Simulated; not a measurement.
An input:

```yaml
crystal:
  lattice:
    - [0.0, 2.6187881612, 2.6187881612]
    - [2.6187881612, 0.0, 2.6187881612]
    - [2.6187881612, 2.6187881612, 0.0]
  atoms:
    - { symbol: Na, position: [0.0, 0.0, 0.0] }
hamiltonian:
  xc: blyp
  pseudopotentials:
    kind: paw
    paw:
      Na: "pseudopotentials/Na.paw"
basis:
  ecutwfc: 420
  fft_grid_basis: typed
kpoints:
  mp_grid: { grid: [12, 12, 12], shift: [0, 0, 0] }
magnetization:
  spin_polarized: false
scf:
  occupations: { method: fermi_dirac, width: 0.1 }
  lower_state_search: "off"
output:
  stress: true
```

and its output:

```
Engine: dft, aarch64-unknown-linux-gnu
Pseudopotentials: kind: paw
Pseudopotential: Na, paw, valence charge 9, recommended cutoff 420 eV (normal) 
Functional definition: BLYP
  parameter beta = 0.0042
  parameter a = 0.04918
  parameter b = 0.132
  parameter c = 0.2533
  parameter d = 0.349
  exchange = b88_x(beta = beta)
  correlation = lyp_c(a = a, b = b, c = c, d = d)
Crystal: 1 atoms, lattice volume = 35.920 Å³
Basis set: ecut = 420 eV, 725 PW (Γ), exchange–correlation on 50×50×50 points (8 copies of the dense FFT grid, shifted against one another)
Bands: 9, of which v1, the nominal top of the filled ones, is band 5 counted from 1 (4 counted from 0)
Symmetry: 48 space group operations
Space group: Fm-3m (ITA 225), of the structure as read, at distance tolerance 3.3e-5 Å
k-points: 72 of 1728
Non-local potential: Na, projectors of the file, l = 0: 3, l = 1: 2, l = 2: 1
PAW form: soft (Blöchl's): semilocal exchange-correlation on the pseudo side does not see the compensation charge
PAW frozen core: Na, regenerated for the run's functional, and the local potential with it (the file was generated under x = pbe(κ = 0.804, μ = 0.2195149727645171), c = pbe(β = 0.06672455060314922))
PAW one-centre angular grid: Na, 110 points (default); XC on 96 Gauss nodes
Initial density: superposition of atomic densities (neutral atoms: chi_scale 0, normalization atom), corrected by the library's trained network
Initial wavefunctions: pseudopotential atomic-orbital guess
Functional: x = b88, c = lyp
SCF iter   1: F=—  HF=-1489.368034 eV  |F-HF|=—  |Δ(HF+E_count)|=         —  Δρ=1.05e-3  dr2=3.95e-4  ethr=1.77e-3  ⟨swp⟩=5.0  Hψ=4255  notcnv=0
SCF iter   2: F=—  HF=-1489.368169 eV  |F-HF|=—  |Δ(HF+E_count)|=   1.35e-4  Δρ=7.69e-4  dr2=2.31e-4  ethr=4.39e-6  ⟨swp⟩=2.4  Hψ=1524  notcnv=0
SCF iter   3: F=—  HF=-1489.368519 eV  |F-HF|=—  |Δ(HF+E_count)|=   3.49e-4  Δρ=3.68e-4  dr2=3.71e-5  ethr=2.57e-6  ⟨swp⟩=2.7  Hψ=955  notcnv=0
SCF iter   4: F=—  HF=-1489.368537 eV  |F-HF|=—  |Δ(HF+E_count)|=   1.79e-5  Δρ=1.18e-4  dr2=3.33e-6  ethr=4.12e-7  ⟨swp⟩=2.0  Hψ=910  notcnv=0
SCF iter   5: F=—  HF=-1489.368546 eV  |F-HF|=—  |Δ(HF+E_count)|=   8.91e-6  Δρ=4.83e-5  dr2=3.49e-7  ethr=3.70e-8  ⟨swp⟩=2.0  Hψ=990  notcnv=0
SCF iter   6: F=-1489.368546 eV  HF=-1489.368546 eV  |F-HF|=1.08e-9  |Δ(HF+E_count)|=   1.38e-7  Δρ=7.23e-6  dr2=9.00e-9  ethr=1.11e-9  ⟨swp⟩=4.4  Hψ=1873  notcnv=0
SCF 1 converged in 6 iterations: F = -1489.368546 eV  dr2 = 9.00e-9
SCF converged after 6 iterations
Free energy (F): -1489.368546 eV
Harris-Foulkes:  -1489.368546 eV  (|F-HF|=1.08e-9)
Internal energy: -1489.354180 eV  (E = F + TS)
E sigma→0 (E₀):  -1489.361363 eV
Entropy (-TS):   -0.014366 eV (-14.366 meV/atom)
Fermi energy:    2.272987 eV
--- Per-component energies (eV) ---
  E_band       = -238.961639
  E_kinetic    = 120.063472
  E_local      = -1431.822377  (includes V_loc(G=0)·N_el)
  E_nonlocal   = 113.353016
  E_hartree    = 524.055047
  E_xc         = -37.797033
  E_vxc        = -48.649011  (∫ρ·V_xc dr)
  E_paw        = -266.700572  (= ΣΔE_a)
  E_vpaw       = -40.019341  (= ΣTr[D̂ρ^β])
  E_aug_tail   = -0.000023  (compensation charges beyond the density's cutoff)
  E_ewald      = -510.508214
  E_core_change = 0.002503  (= ΣΔE_core)
  E_smearing   = -0.014366  (= −TS)
  E_closure    = -0.000000  (closes the sum)
  Σ components = -1489.368546   (vs F -1489.368546, Δ=0.00e0)
--- Stress (GPa, compression-positive) ---
        0.311360       0.000000      -0.000000
       -0.000000       0.311360      -0.000000
       -0.000000       0.000000       0.311360
  P = ⅓ Tr σ = 0.3114 GPa (3.114 kbar)
```

Timing: the BLYP equation of state behind this took 0.78 s on 2 threads (processor not recorded). The program was a development build.
